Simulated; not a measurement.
Method: DFT PBE, scalar-relativistic, plane waves, PAW. Settings: cutoff 420 eV, Γ-centred meshes spaced at most about 0.3 Å⁻¹, and about 0.25 Å⁻¹ or finer for metals (2π included), Gaussian smearing. Spin is collinear in cells that carry moments; the others ran without spin or lost their moments.

These are static total energies at zero pressure.

Two relaxed structures of GaCo:

A. (parallel moments up to 0.8 μB)

```
Ga Co
1.0
     3.72581    0.00000    0.00000
    -1.86290    3.22664    0.00000
     0.00000    0.00000    4.83588
Ga Co
2 2
Direct
  0.33333 0.66667 0.25000
  0.66667 0.33333 0.75000
  0.00000 0.00000 0.00000
  0.00000 0.00000 0.50000
```

B. (no moments)

```
Ga Co
1.0
     3.47170    0.00000    0.00000
    -1.73585    3.00658    0.00000
     0.00000    0.00000    5.34771
Ga Co
2 2
Direct
  0.00000 0.00000 0.00000
  0.00000 0.00000 0.50000
  0.33333 0.66667 0.25000
  0.66667 0.33333 0.75000
```

**Question.** Which placement of the atoms is lower in energy, and by how much?

**Answer.** A is lower, by 131 meV/atom. The two share one framework of sites and differ in which element sits where. A has the nickel arsenide type, space group P6_3/mmc (No. 194), 14.5 Å³/atom and no gap on its mesh; B has the nickel arsenide type, space group P6_3/mmc (No. 194), 14.0 Å³/atom and no gap. Counting all near atoms (those within 1.25 times the shortest distance at each site; a plus sign parts nearer from farther groups), A has Ga 6, Co 8 and B has Ga 6+2, Co 6. Their magnetic states differ too, which can make part of the margin. The lower one is the more open, so pressure narrows the difference. Even the lower one lies +0.06 eV/atom against the reference forms of the elements (uncorrected), so neither is stable at this level. In A, Ga is surrounded by 6 Co at 2.47 Å; Co has 2 Co at 2.42 Å and 6 Ga at 2.47 Å. In B, Ga has 6 Co at 2.41 Å and 2 Ga at 2.67 Å; Co is surrounded by 6 Ga at 2.41 Å. Both come from invented guesses. The lowest form computed isn't among them: it has the caesium chloride type, space group Pm-3m (No. 221), 12.0 Å³/atom, is reached from a cell as deposited in COD and lies 0.31 eV/atom below the best shown.

A magnetic state wasn't ruled out in cells without spin, among them P6_3/mmc at 14.0 Å³/atom. The magnetic state reached may not be the lowest.
